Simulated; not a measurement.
This NdZrS2 structure is the end of a relaxation. The cell was found from a structure generator's guess, not taken from experiment.

All numbers below come from an electronic-structure code, DFT PBE, scalar-relativistic, plane waves, PAW, and for the lanthanide a 4f-in-core norm-conserving potential. Cutoff 660 eV, Γ-centred mesh, Gaussian smearing, no spin polarisation.

```
CELL_PARAMETERS angstrom
3.89735 0.00000 0.00000
0.00000 3.89735 0.00000
0.00000 0.00000 5.50095
ATOMIC_POSITIONS crystal
Nd 0.50000 0.50000 0.50000
Zr 0.00000 0.00000 0.00000
S 0.00000 0.00000 0.50000
S 0.50000 0.50000 0.00000
```

Energies over the elements count from the elements' standard structures at the same level, with no fitted energy shifts.

(1) Find its symmetry and describe it.

(2) How far does it lie from the elements in energy?

(3) Is it a metal?

## Answers

(1) P4/mmm (No. 123), with Nd and Zr ordered on rock salt sites. Conventional cell: a = 3.897 Å, c = 5.501 Å. Nd has 6 S at 2.75–2.76 Å, 8 Zr at 3.89 Å and 4 Nd at 3.90 Å; Zr has 6 S at 2.75–2.76 Å, 8 Nd at 3.89 Å and 4 Zr at 3.90 Å; S on its first site is surrounded by 2 Zr at 2.75 Å and 4 Nd at 2.76 Å; S on its second site is surrounded by 2 Nd at 2.75 Å and 4 Zr at 2.76 Å.

(2) −1.59 eV/atom.

(3) Yes, bands cross the Fermi level on the 10×10×8 mesh.

The last run used a 10×10×8 mesh (in the run's order of axes) for its 4-atom cell and Gaussian smearing of 0.10 eV. An odd number of valence electrons (the lanthanide is held trivalent, its 4f shell in the core) allows no gap without spin; another valence of the lanthanide, a larger cell or a magnetic state could open one. The reference form of S is held partly by dispersion forces, which this level lacks. Trial moments died out on the coarse mesh, so the last step has no spin; another magnetic start might hold. A structure relaxed within its symmetry needn't be a true minimum. Another cell of the same search, in P-6m2, lies 102 meV/atom lower, so this cell isn't the stable form at this level.

The lanthanide is trivalent by construction, without f bands, f moments or other valences. The reference runs of the other elements, and any phases without the lanthanide, used 420 eV, which shifts energies against them by under 10 meV/atom. The lanthanide's reference is the lowest of its hcp, dhcp and fcc cells.

Wall-clock times with 4 atoms in the input, where recorded: PBE single point, 24 s; PBE cell relaxation (3 runs), 49 s to 2.5 min each. They ran on one thread of Arm Neoverse V1. Launch command: `dft run input.yaml --threads 1 --pin off --max-ram 2816MiB --backend cpu --events-out ev --progress --plain --runs-dir out`. The times give a sense of scale, and aren't a controlled comparison. The hosts were shared, so the times are rough. The program was a development build.
